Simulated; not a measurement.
# N started on an O site in wurtzite ZnO, 96 atoms, charge −1

All numbers come from an electronic-structure code (PAW, plane waves, no spin–orbit coupling) at the single k point (¼, ¼, ¼) without its symmetry partners. The atoms were relaxed with PBEsol in a fixed cell; other functionals are single points on those atoms unless said otherwise. The valence top and gap of the host come from its small cell on a dense mesh, with the band extrema sought between the mesh points, lined up by the mean potential, PBEsol gap 0.70 eV, HSE06 gap 2.53 eV. The charge correction uses an assumed dielectric constant of 8.3.

Cell: a = 9.690 Å, b = 11.189 Å, c = 10.429 Å, α = 90.00°, β = 90.00°, γ = 90.00°.

Nearest atoms after relaxation, from the placed atom (for vacancies from the middle of the vacant sites): Zn at 1.90 Å, Zn at 1.90 Å, Zn at 1.90 Å, Zn at 1.91 Å, Zn at 3.17 Å, O at 3.24 Å, O at 3.24 Å, O at 3.24 Å.

Chemical potentials μ are those of reference phases of the elements at zero temperature by the same functional (the usual solids, diamond for C, grey Sn, and the molecules H2, N2, O2, F2, Cl2, Br2 and S8).

```
functional  E(defect) − E(host) − Σ nμ + q·E_VBM (eV)  monopole (eV)  alignment (eV)  formation energy at E_F = VBM (eV)  moment (μB)              wall time, shared host
    PBEsol                                       4.75           0.24           -0.03                                4.96  0 (no spin)  9.2 s on NVIDIA GB300 (relaxation)
```

(1) Estimate the formation energy and moment that HSE06 gives on these atoms.

HSE06 one-electron levels near the gap (the ten most localised at most), from the host's valence top, not corrected for the charge's images:

```tsv
level (eV)	spin	filling	atoms sharing it	element of the atom with most weight
-0.29	both	2.00	73.9	spread
-0.22	both	2.00	71.5	spread
0.62	both	2.00	4.7	N
0.64	both	2.00	4.9	N
0.67	both	2.00	5.1	N
```

All elements are taken at their own reference at once; growth conditions shift these energies, within the limits that competing phases set.

One k point and a cell of this size can leave errors of several tenths of an eV in such numbers.

Results:

(1) 6.50 eV at E_F = VBM (6.27 eV before the monopole term 0.24 eV and the alignment -0.01 eV), moment 0 (no spin).
